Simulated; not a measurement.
The elements of this relaxed trial crystal are hidden behind letters.

```
lattice vectors (Å)
   5.0120    0.0000    0.0000
   0.0000    5.0120    0.0000
   0.0000    0.0000    5.0120
fractional positions
X 0.5000 0.5000 0.5000
Z 0.0000 0.0000 0.0000
Q 0.5000 0.0000 0.0000
Q 0.0000 0.5000 0.0000
Q 0.0000 0.0000 0.5000
```

Method: DFT PBE, scalar-relativistic, plane waves, PAW. Settings of the last relaxation (5-atom cell): 420 eV, 8×8×8 k points, Gaussian smearing of 0.10 eV, collinear spin.

```
Space group                              : Pm-3m (No. 221)
Conventional cell                        : a = 5.012 Å
Volume per atom                          : 25.18 Å³
Density                                  : 3.22 g/cm³
Formation energy                         : −1.42 eV/atom
Gap on the 8×8×8 mesh of the 5-atom cell : 0 eV (a metal)
Net moment per atom                      : 0.80 μB
```

Energies are uncorrected and count from the elements' standard states at the same level.

Question: X is an s-block element of period 5, Z is a d-block element of period 4 and Q is a p-block element of period 3. Which elements are they?

Answer: X = Rb, Z = Cr, Q = Cl, so the formula is RbCrCl3, here in the cubic perovskite type. Density times volume gives a mean mass of 3.22 × 25.18/1.6605 = 48.8 u per atom, and this set has 48.8 u. Rb is surrounded by 12 Cl at 3.54 Å; around Cr lie 6 Cl at 2.51 Å; Cl is surrounded by 2 Cr at 2.51 Å, 4 Rb at 3.54 Å and 8 Cl at 3.54 Å. Other sets within the hints have nearly the same mass, so mass alone doesn't settle it; this one was computed.

In such compounds of Cr a zero gap at this level may well be an artefact, since no Hubbard U is applied. The magnetic state reached may not be the lowest. Symmetry constrained the relaxation, so the result can be a saddle point.

Wall times with 5 atoms in the input, where recorded: PBE single point, 8.7 s; PBE cell relaxation, 80 s. They ran on one thread of Arm Neoverse V1. Launch command: `dft run input.yaml --threads 1 --pin off --max-ram 2048MiB --backend cpu --events-out ev --progress --plain --runs-dir out`. The times give a sense of scale, and aren't a controlled comparison. The hosts were shared, so the times are rough. The program was a development build.
